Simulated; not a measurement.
Method: DFT PBE, scalar-relativistic, plane waves, PAW. All cells share a 420 eV cutoff and Γ-centred k meshes spaced at most about 0.3 Å⁻¹ (about 0.25 or finer for metals, 2π included). No spin polarisation.

Temperature and zero-point effects are left out.

Question: Which of these relaxed structures of B3As4 is the lowest in energy?
1. Space group P-3m1 (No. 164), trigonal, a = 3.393 Å, c = 22.091 Å. Around B on its first site lie 1 B at 1.76 Å and 3 As at 2.07 Å; around B on its second site lie 1 B at 1.76 Å and 3 As at 2.10 Å; B on its third site is surrounded by 1 B at 1.76 Å and 3 As at 2.08 Å; around As on its first site lie 3 As at 2.47 Å; 3 more sites not described.
2. Space group R-3m (No. 166), trigonal, a = 3.361 Å, c = 34.967 Å. B on a site of symmetry -3m is surrounded by 6 As at 2.27 Å; around B on a site of symmetry 3m lie 3 As at 1.98 Å; As on its first site is surrounded by 3 B at 1.98 Å; around As on its second site lie 3 B at 2.27 Å.
3. Space group P6_3/m (No. 176), hexagonal, a = 9.081 Å, c = 3.332 Å. B is surrounded by 4 As at 2.05–2.08 Å; around As on a site of symmetry m lie 3 B at 2.05–2.08 Å; As on a site of symmetry -6 is surrounded by 3 B at 2.08 Å.
4. Space group P-43m (No. 215), cubic, a = 4.769 Å. B is surrounded by 4 As at 2.07 Å; As is surrounded by 3 B at 2.07 Å.
5. Space group I-43d (No. 220), cubic, a = 7.577 Å. B has 4 As at 2.05 Å; As is surrounded by 3 B at 2.05 Å.

Answer: 4. The next of these, cell 5, lies 14 meV/atom higher. Counting As atoms around B (those within 1.25 times the shortest such distance or 1.15 times the sum of covalent radii, 1.27 where that leaves under three; a slash parts the counts of unlike sites): cell 4 has B 4; cell 5 has B 4; cell 1 has B 3; cell 3 has B 4; cell 2 has B 3/6. Cell 1 holds B–B pairs (shortest 1.76 Å) and As–As nets (shortest 2.47 Å) (bonds between like non-metal atoms; other contacts aren't counted). All come from invented guesses. Even the lowest of the cells shown lies +0.22 eV/atom against the elements.

The k mesh leaves some 4 meV/atom of noise in the energy of each metallic cell. No dispersion correction is applied, so the spacing and binding between layers, chains or molecules are poorly described (P-3m1, R-3m), and this can change margins and order among such cells. In P-43m, R-3m an odd number of electrons in the primitive cell allows no gap without spin; a larger cell or a magnetic state could open one. Cells relaxed within their symmetry can be saddle points. Some candidate types were left out of the draw beforehand, so a known form may be missing.
